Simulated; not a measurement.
Two states of NiO

```yaml
crystal:
  lattice:
    - [4.22102, 2.11051, 2.11051]
    - [2.11051, 4.22102, 2.11051]
    - [2.11051, 2.11051, 4.22102]
  atoms:
    - { symbol: Ni, position: [0.00000, 0.00000, 0.00000] }
    - { symbol: Ni, position: [0.50000, 0.50000, 0.50000] }
    - { symbol: O, position: [0.25000, 0.25000, 0.25000] }
    - { symbol: O, position: [0.75000, 0.75000, 0.75000] }
```

Single point with r2SCAN. Cutoff 500 eV, PAW datasets, 7×7×7 Γ-centred k mesh, fermi-dirac filling (width 0.0204 eV).

State A: Ni1 up, Ni2 down (collinear spin). State B: Ni1 up, Ni2 up (collinear spin).

Question: Which state is lower, and how do they differ?

Answer: State A is lower by 77.0 meV an atom at zero smearing.

| state | free energy (meV/atom) | largest moment in a small sphere (μB) | net moment (μB/cell) | gap on mesh (eV) | pressure (GPa) | largest force (eV/Å) |
| --- | --- | --- | --- | --- | --- | --- |
| A | 0.0 | 1.59 | 0.00 | 2.48 | -8.3 | 0.00 |
| B | 77.0 | 1.67 | 4.00 | 0.90 | -4.7 | 0.00 |

Origin: a known structure type with other elements, at an estimated volume, so it need not be a known compound. Caveats: gaps of Fe, Co and Ni magnets come out low on these datasets; an odd or shifted mesh can miss the band edges, so this level's true gap may be smaller.

Time and hardware: of two timed runs behind this (inputs of 4 atoms), the shorter took 43 s of wall time and the longer 48 s, on one thread (processor not recorded). The program was a development build.
